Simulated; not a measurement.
Method: DFT PBE, scalar-relativistic, plane waves, PAW. All cells share a 420 eV cutoff and Γ-centred k meshes spaced about 0.3 Å⁻¹ or finer (0.25 for metals, 2π included). No spin polarisation.

These are static total energies at zero pressure.

Two forms of B2As3 were relaxed alike.

1.

Space group R-3m:H (No. 166). a = 3.430 Å, b = 3.430 Å, c = 46.879 Å, α = 90.00°, β = 90.00°, γ = 120.00°
| atom | site | symmetry | x | y | z |
| --- | --- | --- | --- | --- | --- |
| B | 6c | 3m | 0.6667 | 0.3333 | 0.9379 |
| B | 6c | 3m | 0.0000 | 0.0000 | 0.8787 |
| As | 6c | 3m | 0.6667 | 0.3333 | 0.9839 |
| As | 6c | 3m | 0.0000 | 0.0000 | 0.9238 |
| As | 6c | 3m | 0.3333 | 0.6667 | 0.8644 |

2.

Space group P-3m1 (No. 164). a = 3.427 Å, b = 3.427 Å, c = 15.323 Å, α = 90.00°, β = 90.00°, γ = 120.00°
| atom | site | symmetry | x | y | z |
| --- | --- | --- | --- | --- | --- |
| B | 2d | 3m. | 0.6667 | 0.3333 | 0.8092 |
| B | 2c | 3m. | 0.0000 | 0.0000 | 0.6288 |
| As | 2d | 3m. | 0.6667 | 0.3333 | 0.9503 |
| As | 2c | 3m. | 0.0000 | 0.0000 | 0.7662 |
| As | 2d | 3m. | 0.3333 | 0.6667 | 0.5845 |

Question: Which form is favoured at zero pressure, and by what margin per atom?

Answer: Cell 2 is lower, by 18 meV/atom. Cell 1 has space group R-3m (No. 166), 15.9 Å³/atom and no gap on its mesh; cell 2 has space group P-3m1 (No. 164), 15.6 Å³/atom and no gap. Counting As atoms around B (those within 1.25 times the shortest such distance or 1.15 times the sum of covalent radii, 1.27 where that leaves under three), cell 1 and cell 2 both have B 4. Cell 1 and cell 2 both hold As–As nets. Even the lower one lies +0.26 eV/atom against the reference forms of the elements (uncorrected), so neither is stable at this level. Both come from trial cells of a structure search, whose lowest cell (P-1, 15.5 Å³/atom) lies 48 meV/atom below the lower of the two.

For metals, differences of a few meV/atom aren't resolved. Weakly bound directions are ill-defined at this level, which has no dispersion term (R-3m, P-3m1), and this can change margins and order among such cells. With atoms moved at random, cell 2 (by 48 meV/atom) fell into a lower structure. Cell 1 had no clear such test and can be a saddle point. Some structure types and database cells were kept out of the candidates from the start, so a known form may be missing.

Wall time of the runs, where recorded: PBE cell relaxation (3 runs, 10 atoms), 81 s to 13 min each on 1 to 4 threads; PBE phonon run, 7.2 min on 3 threads. They ran on Arm Neoverse V2. Launch command of the longest: `dft run input.yaml --threads 1 --pin off --max-ram 2560MiB --backend cpu --events-out ev --progress --plain --runs-dir out`. Each time covers all that its run computed. The hosts were shared with other jobs. The program was a development build.
